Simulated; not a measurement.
# BeS₄: competing structures

Computed with DFT PBE, scalar-relativistic, plane waves, PAW. All cells share a 420 eV cutoff and Γ-centred k meshes spaced at most about 0.3 Å⁻¹ (about 0.25 or finer for metals, 2π included). No spin polarisation.

Energies over the elements count from the elements' standard structures at the same level, with no fitted energy shifts.

These are static total energies at zero pressure. Only the structures computed here compete, so a lower one can exist. Weakly bound directions are ill-defined at this level, which has no dispersion term (Cmmm, C2/m, I-43m, P6/mmm), and this can change margins and order among such cells. The reference form of S is held partly by dispersion forces, which this level lacks.

Invented guesses were relaxed alike, and ends that match in structure were merged. ΔE counts from the first row. Coordination counts S atoms around Be (those within 1.25 times the shortest such distance or 1.15 times the sum of covalent radii, 1.27 where that leaves under three; a plus sign parts nearer from farther groups; the shortest distance is added where it exceeds 1.18 times the sum of covalent radii). The ends were matched against large subsets of the Crystallography Open Database and the Materials Project, so a missing match doesn't prove that a structure is unreported.

```tsv
#	reached from	type and space group	atoms	Å³/atom	coordination	ΔE (meV/atom)	gap on mesh (eV)	in databases
1	OsCl4 type (Cmmm)	Cmmm (No. 65)	5	28.0	Be 4	0	0.00	no match
2	YbGa4 type (C2/m)	C2/m (No. 12)	5	21.9	Be 2	32	0.00	no match
3	random cell	P4/mmm (No. 123)	5	17.1	Be 8 from 2.4 Å	92	0.00	no match
4	PbF4 type (I4/mmm)	I4/mmm (No. 139)	5	15.0	Be 6	204	0.00	no match
5	SiF4 type (I-43m)	I-43m (No. 217)	5	16.9	Be 4+4	350	0.00	no match
6	CrGa4 type (Im-3m)	Im-3m (No. 229)	5	16.7	Be 8 from 2.4 Å	378	0.00	no match
7	random cell	P6/mmm (No. 191)	5	22.1	Be 12 from 3.3 Å	537	0.00	no match
```

The lowest: Space group Cmmm (No. 65), orthorhombic, a = 7.831 Å, b = 10.491 Å, c = 3.403 Å. Around Be lie 4 S at 2.05 Å; S on a site of symmetry 2mm is surrounded by 2 Be at 2.05 Å and 1 S at 2.27 Å; around S on a site of symmetry m2m lies 1 S at 1.93 Å. Its energy over the elements is +0.19 eV/atom. It can't be a ground state, since the elements alone are lower. An observed structure of this formula, if there is one, may be missing.

Space group Cmmm (No. 65). a = 7.831 Å, b = 10.491 Å, c = 3.403 Å, α = 90.00°, β = 90.00°, γ = 90.00°
| atom | site | symmetry | x | y | z |
| --- | --- | --- | --- | --- | --- |
| Be | 2a | mmm | 0.0000 | 0.0000 | 0.0000 |
| S | 4h | 2mm | 0.8551 | 0.0000 | 0.5000 |
| S | 4i | m2m | 0.5000 | 0.9079 | 0.0000 |

The second: Space group C2/m (No. 12), monoclinic, a = 7.388 Å, b = 4.905 Å, c = 6.292 Å, β = 106.5°. Be is surrounded by 2 S at 1.91 Å; around S on a site of symmetry m lies 1 Be at 1.91 Å; S on a site of symmetry 2 is surrounded by 1 S at 1.91 Å. Counting S atoms around Be, the first has Be 4 and the second has Be 2. The first and the second both hold S–S pairs. Cells relaxed within their symmetry can be saddle points. Some candidate types were left out of the draw beforehand, so a known form may be missing.
